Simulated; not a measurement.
Free-standing sheet of SrBrCl (a trial structure of the 1T type), cell area 17.219 Å²:

```
Sr Cl Br
1.0
     4.45902    0.00000    0.00000
    -2.22951    3.86162    0.00000
     0.00000    0.00000   32.00000
Sr Cl Br
1 1 1
Direct
  0.00000 0.00000 0.50270
  0.33333 0.66667 0.54563
  0.66667 0.33333 0.45166
```

Theory: DFT PBE+D3(BJ), scalar-relativistic, plane waves, PAW. Plane waves to 420 eV, a k mesh through Γ of 6×6×1 on the computed 3-atom cell and Gaussian smearing (0.02 eV); no spin polarisation. The sheet is isolated along c (Coulomb cut-off).

In an external field along +c, atoms held, its energy changes by -14.679 meV a cell at +0.2 V/Å and by 0.193 meV at −0.2 V/Å.

Q: What dipole and polarisability along c does the sheet have?

A: ΔE = −pF − αF²/2. The odd part gives p = −[ΔE(+F) − ΔE(−F)]/(2F) = 0.0372 e·Å a cell (0.179 D; the two faces differ). The even part gives α = −[ΔE(+F) + ΔE(−F)]/F² = 0.3622 e·Å²/V.

Q: What thickness does that polarisability stand for?

A: α/(ε0·A) = 0.3622 × 180.95/17.219 = 3.81 Å. For a slab of thickness t and dielectric constant ε this equals t(1 − 1/ε), so it is the thickness over which the sheet would screen the field wholly.

Q: Predict the energy change at +0.35 V/Å.

A: −p·0.35 − α·0.35²/2 = -35.19 meV; the calculation gives -35.20 meV, so the response is still linear.

Wall-clock times with 3 atoms in the input: PBE+D3(BJ) single point (3 runs), 15 to 16 s each; PBE+D3(BJ) cell relaxation, 28 s. They ran on one thread (processor not recorded). The times give a sense of scale, and aren't a controlled comparison. The program was a development build.
